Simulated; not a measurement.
## Two states of MnPb2

```yaml
crystal:
  lattice:
    - [6.33432, 0.03855, 0.00016]
    - [0.03855, 6.48233, 0.05026]
    - [0.00011, 0.03414, 4.32058]
  atoms:
    - { symbol: Mn, position: [0.99700, 0.99033, 0.99351] }
    - { symbol: Mn, position: [0.49846, 0.50037, 0.51314] }
    - { symbol: Pb, position: [0.30842, 0.28803, 0.98832] }
    - { symbol: Pb, position: [0.18060, 0.81103, 0.50268] }
    - { symbol: Pb, position: [0.71061, 0.69783, 0.99053] }
    - { symbol: Pb, position: [0.81819, 0.19385, 0.50908] }
```

The numbers come from plane-wave PAW DFT: r2SCAN, 500 eV, 3×3×4 (shifted by 0.5, 0, 0 steps) k points, gaussian occupations (width 0.047 eV). Nothing was relaxed.

State A: Mn1 along (0.00, 0.01, 1.00), Mn2 along (0.00, 0.01, 1.00) (spinors with spin-orbit coupling). State B: Mn1 along (0.00, 0.01, 1.00), Mn2 along (0.00, -0.01, -1.00) (spinors with spin-orbit coupling).

Question: Which state is lower, and how do they differ?

Answer: State B is lower by 14.8 meV an atom at zero smearing.

```tsv
state	free energy (meV/atom)	largest moment in a small sphere (μB)	net moment (μB/cell)	gap on mesh (eV)	pressure (GPa)	largest force (eV/Å)
A	14.9	3.63	6.85	metal	-0.6	0.86
B	0.0	3.70	0.50	metal	-0.5	0.72
```

Origin: a cell with some sites substituted, so it need not be a known compound. Caveats: the k mesh is coarse if the cell is a metal.

Cost: of two timed runs behind this (inputs of 6 atoms), the shorter took 7.2 min of wall time and the longer 8.2 min, on 2 threads (processor not recorded). The program was a development build.
